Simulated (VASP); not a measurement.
Set up this calculation in VASP 6.6.1, as the native input.

```
Task                   : single point
Functional             : PBE
Potentials or basis    : VASP PAW PBE potentials, release 64 (Cs_sv, H)
Cutoff                 : 520 eV
k mesh                 : 6 × 6 × 4
Occupations            : fermi-dirac, width 0.02 eV
Spin                   : no spin polarisation
Dipole correction      : no
Further INCAR settings : ALGO = Normal; EDIFF = 1e-06; NBANDS = 18
```

The structure of CsH lies in POSCAR:

```
CsH
1.0
    5.3467053240      0.0000000000      0.0000000000
   -2.6733526620      4.6303826371      0.0000000000
    0.0000000000      0.0000000000      6.4062895748
Cs H
2 2
Direct
    0.3333333333      0.6666666667      0.2500000000
    0.6666666667      0.3333333333      0.7500000000
    0.6666666667      0.3333333333      0.2500000000
    0.3333333333      0.6666666667      0.7500000000
```

The cell was built by a generator and needn't be a form met in nature.

One way to write it, as run:

INCAR

```
SYSTEM = CsH
PREC     = Accurate       ! precision mode
ENCUT    = 520            ! plane-wave cutoff, eV
EDIFF    = 1E-6           ! SCF threshold, eV
ISMEAR   = -1             ! smearing method
SIGMA    = 0.02           ! smearing width, eV
LREAL    = .FALSE.        ! projectors in reciprocal space
LASPH    = .TRUE.         ! aspherical terms in the spheres
NELM     = 80             ! most SCF steps
ALGO     = Normal         ! electronic algorithm
ISIF     = 2              ! what is computed and relaxed
LWAVE    = .FALSE.        ! write WAVECAR
LCHARG   = .FALSE.        ! write CHGCAR
GGA      = PE             ! functional
NBANDS   = 18             ! bands
```

KPOINTS

```
regular mesh
0
G
  6 6 4
  0 0 0
```

Potentials or basis: VASP PAW PBE potentials, release 64 (Cs_sv, H).

Run with:

```sh
$ cat potpaw_PBE.64/Cs_sv/POTCAR potpaw_PBE.64/H/POTCAR > POTCAR
$ mpirun -np 1 vasp_std > vasp.out
```

Results of the run:

```yaml
Pressure: 0.0 GPa
Band_gap_on_the_k_mesh: 2.97 eV, indirect (least direct gap 3.09 eV)
```

Caveat: spin-orbit coupling is left out, which moves the levels of the heavy elements.

Wall time 25 s on 1 thread of Intel(R) Xeon(R) 6975P-C (Granite Rapids), with other jobs on the host, peak memory 0.26 GiB.
